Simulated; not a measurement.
# CaBr2: vibrational free energy, entropy and heat capacity

Method: DFT PBE, scalar-relativistic, plane waves, PAW. Plane waves to 420 eV; Γ-centred k mesh 6×6×6; fixed occupations. No spin polarisation. Phonons by linear response, acoustic sum rule imposed.

The cell, relaxed at this level:
```
CELL_PARAMETERS angstrom
-2.89395 2.89395 6.64578
2.89395 -2.89395 6.64578
2.89395 2.89395 -6.64578
ATOMIC_POSITIONS crystal
Ca 0.00000 0.00000 0.00000
Ca 0.75000 0.25000 0.50000
Br 0.78112 0.78112 0.00000
Br 0.96888 0.46888 0.50000
Br 0.53112 0.03112 0.50000
Br 0.21888 0.21888 0.00000
```

The structure comes from a generated guess, relaxed at this level; another structure or a mixture of phases may lie lower. The q mesh is coarse, so values between its points are rough. Modes under 40 cm⁻¹ are poorly fixed.

Force constants from linear response on a 2×2×2 q mesh, interpolated to a fine mesh.

Phonon density of states, in bins of 5 cm⁻¹:
(bin centre (cm⁻¹), share of modes (%)): (2.5, 0.0), (7.5, 0.1), (12.5, 0.3), (17.5, 1.5), (22.5, 2.5), (27.5, 4.6), (32.5, 5.1), (37.5, 4.0), (42.5, 4.0), (47.5, 4.9), (52.5, 3.2), (57.5, 1.6), (62.5, 1.9), (67.5, 1.9), (72.5, 1.8), (77.5, 1.9), (82.5, 2.5), (87.5, 2.5), (92.5, 3.8), (97.5, 4.0), (102.5, 3.2), (107.5, 2.1), (112.5, 1.7), (117.5, 1.4), (122.5, 1.3), (127.5, 1.2), (132.5, 2.6), (137.5, 0.6), (142.5, 0.3), (147.5, 0.0), (152.5, 0.8), (157.5, 4.5), (162.5, 6.2), (167.5, 5.4), (172.5, 1.4), (177.5, 1.2), (182.5, 1.0), (187.5, 1.1), (192.5, 0.8), (197.5, 0.9), (202.5, 1.3), (207.5, 1.9), (212.5, 3.5), (217.5, 1.7), (222.5, 0.8), (227.5, 0.5), (232.5, 0.2), (237.5, 0.0)

Question: How much zero-point energy does an atom carry?

Answer: 19.8 meV.

Question: How large are the vibrational entropy and heat capacity at 300 K?

Answer: S = 5.69 k_B and C_V = 2.92 k_B per atom, 97 % of the Dulong–Petit value.

Question: Tabulate them against temperature.

Answer:
```
T (K)  F_vib (meV/atom)  S (k_B/atom)  C_V (k_B/atom)
  100               8.8          2.70            2.40
  200             -23.1          4.53            2.82
  300             -67.4          5.69            2.92
  400            -120.3          6.54            2.95
  500            -179.6          7.20            2.97
  600            -244.0          7.74            2.98
  700            -312.8          8.20            2.98
  800            -385.2          8.60            2.99
  900            -460.8          8.95            2.99
 1000            -539.4          9.27            2.99
```

Timing: the PBE phonon run behind this took 38 min of wall time on one thread of Arm Neoverse V2, with a peak memory of 1.8 GiB. Command: `dft run input.yaml --threads 1 --pin off --max-ram 2560MiB --backend cpu --events-out ev --progress --plain --runs-dir out`. The host was shared, and the program was a development build.
